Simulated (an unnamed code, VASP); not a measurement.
Pt in VASP and in the unnamed code

```
Pt
1.0
     0.00000    1.98577    1.98577
     1.98577    0.00000    1.98577
     1.98577    1.98577    0.00000
Pt
1
Cartesian
  0.0000 0.0000 0.0000
```

Alike in both runs: task relaxation of cell and atoms; functional PBE; k mesh 19 × 19 × 19; occupations fermi-dirac, width 0.08 eV; no spin polarisation.

```csv
,VASP,unnamed code
version,VASP 6.6.1,unnamed code
potentials or method,"VASP PAW PBE potentials, release 64 (Pt)","PAW with the unnamed code's default frozen-core files, scalar-relativistic"
plane-wave cutoff (eV),600,420
valence electrons in the cell,10,18
```

|  | VASP | unnamed code | unnamed code less VASP |
| --- | --- | --- | --- |
| relaxed volume (Å³/atom) | 15.63 | 15.66 | +0.026 |
| relaxed cell length with the largest relative difference (Å) | 2.806 | 2.808 | +0.0015 |

The two sets of potentials don't hold the same shells in valence.

Spin-orbit coupling is left out, which matters for the levels of Pt.

Run times:

- unnamed code: 6.5 s of wall time on 1 thread of an Arm Neoverse V2, started by `dft run input.yaml --threads 1 --pin off --max-ram 3584MiB --backend cpu --events-out ev --progress --plain --runs-dir out`.

Each run was timed once on a shared host, so it is rough. The unnamed code's time covers its whole relaxation, of 4 steps. The unnamed code was a development build.
